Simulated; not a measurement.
The calculation used DFT PBE, scalar-relativistic, plane waves, PAW. All cells share a 420 eV cutoff and Γ-centred k meshes spaced at most about 0.3 Å⁻¹ (about 0.25 or finer for metals, 2π included). No spin polarisation.

Temperature and zero-point effects are left out.

Two relaxed structures of ScB₂Sb₃:

1.

```cif
data_structure
_symmetry_space_group_name_H-M 'Pm'
_symmetry_Int_Tables_number 6
_cell_length_a 5.0693
_cell_length_b 3.7260
_cell_length_c 6.5036
_cell_angle_alpha 90.000
_cell_angle_beta 90.034
_cell_angle_gamma 90.000
_cell_volume 122.84
loop_
_atom_site_label
_atom_site_type_symbol
_atom_site_symmetry_multiplicity
_atom_site_Wyckoff_symbol
_atom_site_fract_x
_atom_site_fract_y
_atom_site_fract_z
_atom_site_occupancy
Sc1 Sc 1 a 0.41994 0.00000 0.41296 1
B1 B 1 a 0.91256 0.00000 0.31306 1
B2 B 1 a 0.46705 0.00000 0.79384 1
Sb1 Sb 1 a 0.89163 0.00000 0.96835 1
Sb2 Sb 1 b 0.92369 0.50000 0.50525 1
Sb3 Sb 1 b 0.38513 0.50000 0.00654 1
```

2.

```cif
data_structure
_symmetry_space_group_name_H-M 'P4/mmm'
_symmetry_Int_Tables_number 123
_cell_length_a 3.3995
_cell_length_b 3.3995
_cell_length_c 10.9058
_cell_angle_alpha 90.000
_cell_angle_beta 90.000
_cell_angle_gamma 90.000
_cell_volume 126.03
loop_
_atom_site_label
_atom_site_type_symbol
_atom_site_symmetry_multiplicity
_atom_site_Wyckoff_symbol
_atom_site_fract_x
_atom_site_fract_y
_atom_site_fract_z
_atom_site_occupancy
Sc1 Sc 1 c 0.50000 0.50000 0.00000 1
B1 B 2 h 0.50000 0.50000 0.21026 1
Sb1 Sb 2 g 0.00000 0.00000 0.78766 1
Sb2 Sb 1 b 0.00000 0.00000 0.50000 1
```

Question: Which is lower in energy, and by how much?

Answer: Cell 1 is lower, by 276 meV/atom. Cell 1 has space group Pm (No. 6), 20.5 Å³/atom and no gap on its mesh; cell 2 has space group P4/mmm (No. 123), 21.0 Å³/atom and no gap. The shortest distance is 2.24 Å (B–Sb) in cell 1 and 2.29 Å (Sc–B) in cell 2. Even the lower one lies +0.39 eV/atom against the reference forms of the elements (uncorrected), so neither is stable at this level. In cell 1, Sc has 3 B at 2.49–2.65 Å, 6 Sb at 3.19–3.24 Å, 2 Sc at 3.73 Å and 2 Sb at 3.75–3.94 Å; B on its first site has 3 Sb at 2.24 Å and 2 Sc at 2.58–2.65 Å; Sb on its first site has 1 B at 2.24 Å and 1 B at 2.43 Å; 3 more sites not described. In cell 2, Sc has 2 B at 2.29 Å and 8 Sb at 3.34 Å; B has 1 Sc at 2.29 Å and 4 Sb at 2.40 Å; Sb on a site of symmetry 4mm has 4 B at 2.40 Å, 1 Sb at 3.14 Å and 4 Sc at 3.34 Å; 1 more site not described. Origin: cell 1, invented, then shaken at random and relaxed again; cell 2, invented.

Spin–orbit coupling, which can matter for Sb, is left out. Cells relaxed within their symmetry can be saddle points.
